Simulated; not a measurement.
# In started on a Ca site and In started on a Ca site, 10.16 Å apart on the ideal sites in rocksalt CaSe, 64 atoms, charge 0

Computed with an electronic-structure code, DFT, PBEsol, PAW, plane waves.

Command:

```sh
dft run in.yaml --threads 8 --pin off --max-ram 118750MiB --runs-dir r --events-out ev --progress --plain --backend cuda --devices 0,
```

The input less its lattice and atoms:

```yaml
crystal:
  symmetry: { detect: false }
kpoints:
  mp_grid: { grid: [1, 1, 1], shift: [0.25, 0.25, 0.25] }
hamiltonian:
  xc: pbesol
scf:
  occupations: { method: fermi_dirac, width: 0.01 }
relax:
  f_tol: 0.03
  max_steps: 80
  escape_saddle: false
  adjacent_minimum: "off"
output:
  forces: true
  eigenvalues: true
  populations: true
```

Start:

```xyz
64
Lattice="11.7371 0.0000 0.0000 0.0000 11.7371 0.0000 0.0000 0.0000 11.7371" Properties=species:S:1:pos:R:3 pbc="T T T"
Se    2.9229   11.7331    0.0300
Se    2.8984    0.0220    5.8664
Se    2.9427    5.8936    0.0340
Se    2.9217    5.8696    5.8613
Se    8.8007    0.0244   11.7238
Se    8.7718   11.7232    5.8752
Se    8.7910    5.8330   11.7305
Se    8.7967    5.8831    5.8247
Se   11.7207    2.8985    0.0254
Se   11.7266    2.9190    5.8373
Se   11.7241    8.7906    0.0224
Se   11.7332    8.8323    5.8530
Se    5.8629    2.9058   11.7069
Se    5.8576    2.9404    5.8634
Se    5.8828    8.7996   11.7286
Se    5.8974    8.8183    5.8371
Se    0.0231   11.6946    2.9297
Se    0.0129    0.0011    8.7784
Se    0.0307    5.8598    2.9388
Se   11.7172    5.8613    8.7897
Se    5.8716    0.0198    2.9298
Se    5.8991   11.6988    8.8058
Se    5.9143    5.8914    2.9362
Se    5.8728    5.8679    8.8163
Se    2.9332    2.9461    2.9067
Se    2.9101    2.9811    8.8152
Se    2.9126    8.8171    2.9066
Se    2.9618    8.8111    8.8058
Se    8.7958    2.9369    2.9432
Se    8.7985    2.9503    8.8189
Se    8.7665    8.8177    2.9266
Se    8.8281    8.8283    8.7951
In   11.7322    0.0060    0.0225
In    5.8657    5.8408    5.8536
Ca    0.0363   11.7222    5.8605
Ca    0.0086    5.8584    0.0062
Ca   11.7181    5.8425    5.8499
Ca    5.8802   11.7292   11.7265
Ca    5.8842    0.0019    5.8469
Ca    5.8625    5.8418   11.6853
Ca    2.9455    2.9177    0.0006
Ca    2.9052    2.9149    5.8816
Ca    2.9085    8.7950    0.0464
Ca    2.9115    8.8312    5.8770
Ca    8.8298    2.9687   11.6985
Ca    8.7978    2.9511    5.8728
Ca    8.7725    8.7866   11.7090
Ca    8.8141    8.7938    5.8457
Ca    2.9440   11.7365    2.9013
Ca    2.9137   11.7257    8.8323
Ca    2.9373    5.8674    2.9475
Ca    2.9438    5.9030    8.7975
Ca    8.8153    0.0245    2.8918
Ca    8.7792   11.7152    8.8042
Ca    8.7924    5.8794    2.9385
Ca    8.7909    5.8534    8.7885
Ca    0.0195    2.9403    2.9644
Ca    0.0104    2.9416    8.8055
Ca   11.7272    8.8302    2.9602
Ca   11.7209    8.7674    8.7959
Ca    5.8392    2.9402    2.9581
Ca    5.8822    2.9222    8.8331
Ca    5.8337    8.7868    2.9333
Ca    5.8801    8.7880    8.8079
```

Steps:

| step | energy less the first (eV) | largest force component (eV/Å) |
| --- | --- | --- |
| start | 0.000 | 0.305 |
| 1 | -0.054 | 0.291 |
| 2 | -0.201 | 0.024 |

A structure on the way, about -0.05 eV from the start:

```
Se In Ca
1.0
    11.73708    0.00000    0.00000
     0.00000   11.73708    0.00000
     0.00000    0.00000   11.73708
Se In Ca
32 2 30
Direct
  0.24975 0.99969 0.99631
  0.25212 0.99827 0.50018
  0.24895 0.49919 0.99632
  0.25034 0.50066 0.50014
  0.75087 0.99934 0.00160
  0.75197 0.00233 0.49914
  0.75074 0.50085 0.00080
  0.75184 0.49819 0.50240
  0.99928 0.25121 0.99657
  0.00085 0.25140 0.50077
  0.00194 0.75143 0.99768
  0.00040 0.74830 0.49914
  0.49864 0.25261 0.99945
  0.50155 0.24942 0.50117
  0.50009 0.75147 0.00073
  0.49523 0.74928 0.50111
  0.99663 0.00214 0.24897
  0.00029 0.00161 0.75162
  0.99605 0.50156 0.24956
  0.00148 0.50064 0.75040
  0.49843 0.99834 0.24997
  0.49646 0.00469 0.75006
  0.49641 0.49834 0.24964
  0.49945 0.50076 0.75069
  0.25044 0.24929 0.25142
  0.25086 0.24565 0.74980
  0.25422 0.74918 0.25052
  0.24620 0.74746 0.74834
  0.75049 0.24846 0.24895
  0.75021 0.25003 0.74737
  0.75514 0.74846 0.25016
  0.74759 0.74782 0.75178
  0.99917 0.00126 0.99945
  0.49959 0.49973 0.49849
  0.99878 0.00053 0.50163
  0.99971 0.50214 0.00053
  0.00196 0.50091 0.49972
  0.50037 0.00158 0.00068
  0.50209 0.99828 0.50019
  0.49955 0.50219 0.00232
  0.24891 0.25073 0.99987
  0.25246 0.25007 0.50098
  0.25127 0.74900 0.99801
  0.25054 0.74836 0.49930
  0.74818 0.24951 0.00079
  0.75098 0.24751 0.49735
  0.75184 0.75017 0.00304
  0.74655 0.75197 0.49995
  0.24908 0.99952 0.24934
  0.24890 0.99731 0.74801
  0.24743 0.49970 0.24877
  0.24980 0.49661 0.74838
  0.74699 0.99860 0.25202
  0.75014 0.00002 0.74896
  0.74754 0.49833 0.25001
  0.75059 0.49995 0.75115
  0.99832 0.25159 0.24803
  0.00051 0.24959 0.74892
  0.00211 0.74976 0.24725
  0.99800 0.75235 0.75002
  0.50225 0.24853 0.24921
  0.49920 0.25133 0.74917
  0.50541 0.74938 0.25116
  0.49645 0.75284 0.74918
```

End:

```
Se In Ca
1.0
    11.73708    0.00000    0.00000
     0.00000   11.73708    0.00000
     0.00000    0.00000   11.73708
Se In Ca
32 2 30
Direct
  0.24977 0.99936 0.99945
  0.24990 0.99972 0.49976
  0.24972 0.49992 0.99953
  0.24970 0.50019 0.49998
  0.75007 0.00049 0.00000
  0.75019 0.00021 0.49946
  0.74976 0.49993 0.00011
  0.75006 0.49989 0.49960
  0.99916 0.24967 0.99931
  0.99954 0.24994 0.49991
  0.00036 0.74998 0.00032
  0.00002 0.75008 0.49941
  0.49987 0.25010 0.99951
  0.50013 0.24974 0.50010
  0.49982 0.75014 0.00020
  0.49968 0.75009 0.49946
  0.99949 0.99958 0.24976
  0.99999 0.00046 0.74990
  0.99956 0.49993 0.24969
  0.99984 0.49978 0.74984
  0.50002 0.99964 0.24970
  0.49992 0.00019 0.74990
  0.49987 0.50035 0.24962
  0.49944 0.49973 0.75005
  0.24977 0.24968 0.24968
  0.24952 0.24993 0.74979
  0.25029 0.74977 0.24983
  0.24978 0.74998 0.74962
  0.74977 0.25014 0.24963
  0.74964 0.24987 0.74963
  0.75016 0.75016 0.24970
  0.74982 0.75007 0.74984
  0.00009 0.99992 0.00003
  0.49976 0.49986 0.49987
  0.99995 0.99999 0.49992
  0.99976 0.49991 0.99985
  0.99992 0.50008 0.49975
  0.49989 0.00009 0.99979
  0.50010 0.99975 0.49979
  0.49978 0.50022 0.99991
  0.24957 0.24972 0.99954
  0.24998 0.25008 0.49986
  0.25012 0.74953 0.99970
  0.24996 0.74999 0.49966
  0.74938 0.25030 0.99964
  0.74998 0.24991 0.49966
  0.75008 0.75016 0.99992
  0.74973 0.74993 0.49966
  0.24974 0.99957 0.24966
  0.24989 0.99988 0.74954
  0.24982 0.49982 0.24989
  0.24962 0.49990 0.74973
  0.74971 0.00003 0.24981
  0.74994 0.00018 0.74965
  0.74969 0.50015 0.24974
  0.74964 0.49978 0.74976
  0.99965 0.24995 0.24965
  0.99960 0.25011 0.74956
  0.00032 0.74969 0.24993
  0.99987 0.75013 0.74986
  0.49991 0.24999 0.24976
  0.49961 0.25006 0.74977
  0.50024 0.75014 0.24978
  0.49970 0.74988 0.74973
```

The run converged.

Time: 8.7 s of wall time on one NVIDIA GB300 with 8 processor threads, on a host shared with other runs; peak host memory 2.2 GiB.

How much energy did the relaxation gain, and which atom moved most?

0.20 eV in 2 steps, from a start with small random displacements; atom 40 (Ca) moved 0.06 Å, the median atom 0.04 Å (drift of the whole cell removed).

The run had no spin, and a state with a moment may lie lower. The one k point has no symmetry partners, which can distort the end along one axis.
